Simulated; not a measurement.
Computed with DFT PBE, scalar-relativistic, plane waves, PAW. All cells share a 420 eV cutoff and Γ-centred k meshes spaced at most about 0.3 Å⁻¹ (about 0.25 or finer for metals, 2π included). No spin polarisation.

Each guess is relaxed in cell and atoms at zero pressure, on a coarse mesh first where it starts far from rest and then on a converged one. The steps can't lower the symmetry of the start, but it can rise. Energies are static (0 K, no zero-point motion).

Two unrelaxed guesses for Ti₃C₂:

Guess 1.

```cif
data_structure
_symmetry_space_group_name_H-M 'Pm-3m'
_symmetry_Int_Tables_number 221
_cell_length_a 4.1361
_cell_length_b 4.1361
_cell_length_c 4.1361
_cell_angle_alpha 90.000
_cell_angle_beta 90.000
_cell_angle_gamma 90.000
_cell_volume 70.76
loop_
_atom_site_label
_atom_site_type_symbol
_atom_site_symmetry_multiplicity
_atom_site_Wyckoff_symbol
_atom_site_fract_x
_atom_site_fract_y
_atom_site_fract_z
_atom_site_occupancy
Ti1 Ti 3 c 0.00000 0.50000 0.50000 1
C1 C 1 a 0.00000 0.00000 0.00000 1
C2 C 1 b 0.50000 0.50000 0.50000 1
```

Guess 2.

```cif
data_structure
_symmetry_space_group_name_H-M 'P-6m2'
_symmetry_Int_Tables_number 187
_cell_length_a 3.9277
_cell_length_b 3.9277
_cell_length_c 4.8231
_cell_angle_alpha 90.000
_cell_angle_beta 90.000
_cell_angle_gamma 120.000
_cell_volume 64.44
loop_
_atom_site_label
_atom_site_type_symbol
_atom_site_symmetry_multiplicity
_atom_site_Wyckoff_symbol
_atom_site_fract_x
_atom_site_fract_y
_atom_site_fract_z
_atom_site_occupancy
Ti1 Ti 2 g 0.00000 0.00000 0.74540 1
Ti2 Ti 1 e 0.66667 0.33333 0.00000 1
C1 C 1 f 0.66667 0.33333 0.50000 1
C2 C 1 c 0.33333 0.66667 0.00000 1
```

Problem. Which guess leads to the lower structure, and by how much?

Solution. Guess 2 ends lower, by 143 meV/atom. Guess 1: Pm-3m at 14.2 Å³/atom → Pm-3m at 12.9 Å³/atom; Guess 2: P-6m2 at 12.9 Å³/atom → P-6m2 at 12.3 Å³/atom. Counting C atoms around Ti (those within 1.25 times the shortest such distance or 1.15 times the sum of covalent radii, 1.27 where that leaves under three; a plus sign parts nearer from farther groups; a slash parts the counts of unlike sites), the end of guess 1 has Ti 2+4 and the end of guess 2 has Ti 3/3+3. End of guess 1. Conventional cell: a = 4.014 Å. Ti is surrounded by 2 C at 2.01 Å, 4 C at 2.84 Å and 8 Ti at 2.84 Å; C on its first site has 12 Ti at 2.84 Å; C on its second site is surrounded by 6 Ti at 2.01 Å. End of guess 2. Conventional cell: a = 3.470 Å, c = 5.913 Å. Ti on a site of symmetry 3m is surrounded by 3 C at 2.32 Å, 1 Ti at 2.36 Å, 3 C at 2.68 Å and 3 Ti at 2.68 Å; Ti on a site of symmetry -6m2 is surrounded by 3 C at 2.00 Å and 6 Ti at 2.68 Å; around C on its first site lie 6 Ti at 2.32 Å; 1 more site not described.

Ends held by symmetry can be saddle points. Neither end is the lowest form computed: that has space group P-3m1 (No. 164) and lies 0.92 eV/atom below the better end. Even the lowest of the cells shown lies +0.18 eV/atom against the elements. Some candidate types were left out of the draw beforehand, so a known form may be missing.
